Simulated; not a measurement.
The calculation used DFT PBE, scalar-relativistic, plane waves, PAW. All cells share a 420 eV cutoff and Γ-centred k meshes spaced about 0.3 Å⁻¹ or finer (0.25 for metals, 2π included). No spin polarisation.

All energies are static (0 K, no zero-point motion).

Two forms of Sc2GaBiO2 were relaxed alike.

A.

```cif
data_structure
_symmetry_space_group_name_H-M 'P4/mmm'
_symmetry_Int_Tables_number 123
_cell_length_a 4.2360
_cell_length_b 4.2360
_cell_length_c 6.2480
_cell_angle_alpha 90.000
_cell_angle_beta 90.000
_cell_angle_gamma 90.000
_cell_volume 112.11
loop_
_atom_site_label
_atom_site_type_symbol
_atom_site_symmetry_multiplicity
_atom_site_Wyckoff_symbol
_atom_site_fract_x
_atom_site_fract_y
_atom_site_fract_z
_atom_site_occupancy
Sc1 Sc 1 a 0.00000 0.00000 0.00000 1
Sc2 Sc 1 c 0.50000 0.50000 0.00000 1
Ga1 Ga 1 b 0.00000 0.00000 0.50000 1
Bi1 Bi 1 d 0.50000 0.50000 0.50000 1
O1 O 2 f 0.00000 0.50000 0.00000 1
```

B.

```cif
data_structure
_symmetry_space_group_name_H-M 'P-3m1'
_symmetry_Int_Tables_number 164
_cell_length_a 3.4357
_cell_length_b 3.4357
_cell_length_c 11.6881
_cell_angle_alpha 90.000
_cell_angle_beta 90.000
_cell_angle_gamma 120.000
_cell_volume 119.48
loop_
_atom_site_label
_atom_site_type_symbol
_atom_site_symmetry_multiplicity
_atom_site_Wyckoff_symbol
_atom_site_fract_x
_atom_site_fract_y
_atom_site_fract_z
_atom_site_occupancy
Sc1 Sc 2 d 0.66667 0.33333 0.22407 1
Ga1 Ga 1 b 0.00000 0.00000 0.50000 1
Bi1 Bi 1 a 0.00000 0.00000 0.00000 1
O1 O 2 d 0.66667 0.33333 0.74164 1
```

Problem. Which form is favoured at zero pressure, and by what margin per atom?

Solution. A is lower, by 69 meV/atom. A has space group P4/mmm (No. 123), 18.7 Å³/atom and no gap on its mesh; B has space group P-3m1 (No. 164), 19.9 Å³/atom and no gap. Counting O atoms around Bi, Ga and Sc (those within 1.25 times the shortest such distance or 1.15 times the sum of covalent radii; the shortest distance is added where it is long for a bond), A has Sc 4, Ga 8 from 3.8 Å, Bi 8 from 3.8 Å and B has Sc 3, Ga 6 from 3.5 Å, Bi 6 from 3.6 Å. In A, Sc on its first site is surrounded by 4 O at 2.12 Å, 4 Sc at 3.00 Å and 2 Ga at 3.12 Å; Ga has 4 Bi at 3.00 Å and 2 Sc at 3.12 Å; Bi has 4 Ga at 3.00 Å and 2 Sc at 3.12 Å; around O lie 4 Sc at 2.12 Å; 1 more site not described. In B, around Sc lie 3 O at 2.02 Å, 3 Bi at 3.29 Å, 6 Sc at 3.44 Å and 3 Ga at 3.79 Å; Ga is surrounded by 6 Ga at 3.44 Å, 6 O at 3.45 Å and 6 Sc at 3.79 Å; Bi has 6 Sc at 3.29 Å, 6 Bi at 3.44 Å and 6 O at 3.61 Å; O has 3 Sc at 2.02 Å, 6 O at 3.44 Å, 3 Ga at 3.45 Å and 3 Bi at 3.61 Å. Both come from trial cells of a structure search, whose lowest cell (P4mm, 17.4 Å³/atom) lies 158 meV/atom below the lower of the two.

No dispersion correction is applied, so the spacing and binding between layers, chains or molecules are poorly described (P-3m1), and this can change margins and order among such cells. Spin–orbit coupling, which can matter for Bi, is left out. Trial moments fell under 0.15 μB along the way in P4/mmm and P-3m1; another start might hold them. Cells relaxed within their symmetry can be saddle points. Some structure types and database cells were kept out of the candidates from the start, so a known form may be missing.

Wall times with 6 atoms in the input, where recorded: PBE single point (2 runs), 34 to 44 s each; PBE cell relaxation (3 runs), 2.6 to 6.2 min each. They ran on one thread of Intel Xeon at 2.5 GHz (Skylake/Cascade Lake). Launch command: `dft run input.yaml --threads 1 --pin off --max-ram 2560MiB --backend cpu --events-out ev --progress --plain --runs-dir out`. This isn't a like-for-like benchmark. The hosts were shared, so the times are rough. The program was a development build.
